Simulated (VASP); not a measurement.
Here is a VASP 6.6.1 calculation.

POSCAR

```
H2Se                                    
1.0
   12.4610690859      0.0000000000      0.0000000000
    0.0000000000     12.9610690859      0.0000000000
    0.0000000000      0.0000000000     13.4610690859
  Se              H             
     1     2
Selective dynamics
Direct
     0.5259833377999996    0.5086471596999971    0.4566967937999991   F   F   F
     0.5103882296961224    0.4238433876021522    0.5290054432803138   T   T   T
     0.4606292650394763    0.5785255011195436    0.5192798605642690   T   T   T
```

Contents of INCAR.step1:

```
  PREC = Accurate
  ENCUT = 400
  EDIFF = 1E-5
  ISMEAR = 0
  SIGMA = 0.01
  LREAL = False
  LASPH = True
  NELM = 100
  ALGO = Normal
  ISIF = 2
  LWAVE = True
  LCHARG = False
  ISYM = 0
  TIME = 0.4
  GGA = PE
```

The input INCAR.step2:

```
  PREC = Accurate
  ENCUT = 400
  EDIFF = 1E-6
  ISMEAR = 0
  SIGMA = 0.01
  LREAL = False
  LASPH = True
  NELM = 100
  ALGO = Damped
  ISIF = 2
  LWAVE = False
  LCHARG = False
  GGA = PE
  LHFCALC = True
  HFSCREEN = 0.2
  PRECFOCK = Fast
  IVDW = 12
  VDW_S6 = 1.0
  VDW_S8 = 2.31
  VDW_A1 = 0.383
  VDW_A2 = 5.685
  ISYM = 0
  TIME = 0.4
  ISTART = 1
```

KPOINTS

```
regular mesh
0
Gamma
  1 1 1
```

Potentials or basis: VASP PAW PBE potentials, release 64 (Se, H).

Command:

```sh
$ cat potpaw_PBE.64/Se/POTCAR potpaw_PBE.64/H/POTCAR > POTCAR
$ cp INCAR.step1 INCAR
$ mpirun -np 4 vasp_gam > vasp.out
$ cp INCAR.step2 INCAR
$ mpirun -np 4 vasp_gam > vasp.out
```

Problem. What does it give for the gap between the frontier levels?

Solution. 5.89 eV.

Problem. Predict the dispersion energy per atom.

Solution. -0.005 eV.

Problem. Estimate the largest force.

Solution. 0.483 eV/Å.

Forces in eV/Å, atoms in the order of the input:
```
Se  -0.226 -0.045  0.425
H    0.050  0.234 -0.236
H    0.176 -0.189 -0.189
```

Caveat: the PAW data sets were made with another functional, which shifts forces and pressure a little.

Time and hardware: the HSE06+D3(BJ) single point behind this (3 atoms in its input) took 36 s (wall time) on 4 MPI ranks of Intel Xeon 6975P-C (Granite Rapids). The host was shared, so the time is rough.
